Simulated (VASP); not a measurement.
Wanted: the native input for a VASP 6.6.1 run.

- Task: single point
- Functional: PBE
- Potentials or basis: VASP PAW PBE potentials, release 64 (Sn_d, Se)
- Cutoff: 520 eV
- k mesh: 6 × 6 × 6
- Occupations: fermi-dirac, width 0.1 eV
- Spin: no spin polarisation
- Dipole correction: no
- Further INCAR settings: ALGO = Fast; EDIFF = 1e-06; NBANDS = 57

The structure of Sn2Se3 lies in POSCAR:

```
Sn2Se3
1.0
    3.4314590000      5.9434580000      0.0000000000
   -3.4314590000      5.9434580000      0.0000000000
   -3.4314590000      1.9811490000      6.4340570000
Sn Se
4 6
Direct
    0.5000000000      0.0000000000      0.5000000000
    0.0000000000      0.0000000000      0.0000000000
    0.3333000000      0.3334000000      0.9999000000
    0.6667000000      0.6666000000      0.0001000000
    0.5833000000      0.1667000000      0.7500000000
    0.2500000000      0.8333000000      0.7500000000
    0.9167000000      0.5000000000      0.7500000000
    0.4167000000      0.8333000000      0.2500000000
    0.7500000000      0.1667000000      0.2500000000
    0.0833000000      0.5000000000      0.2500000000
```

The cell was built by a generator and needn't be a form met in nature.

The input as run:

INCAR

```
PREC = Accurate
ENCUT = 520
EDIFF = 1E-6
ISMEAR = -1
SIGMA = 0.1
LREAL = False
LASPH = True
NELM = 80
ALGO = Fast
ISIF = 2
LWAVE = False
LCHARG = False
GGA = PE
NBANDS = 57
```

KPOINTS

```
Automatic mesh
0
Gamma
  6 6 6
```

Potentials or basis: VASP PAW PBE potentials, release 64 (Sn_d, Se).

Run with:

```console
$ cat potpaw_PBE.64/Sn_d/POTCAR potpaw_PBE.64/Se/POTCAR > POTCAR
$ mpirun -np 1 vasp_std > vasp.out
```

It gave:

* Pressure: 5.3 GPa
* Largest force: 0.693 eV/Å
* Band gap on the k mesh: none (metal or under the smearing width)

It took 11 min on 1 thread of Intel(R) Xeon(R) 6975P-C (Granite Rapids), with other jobs on the host, peak memory 0.68 GiB.
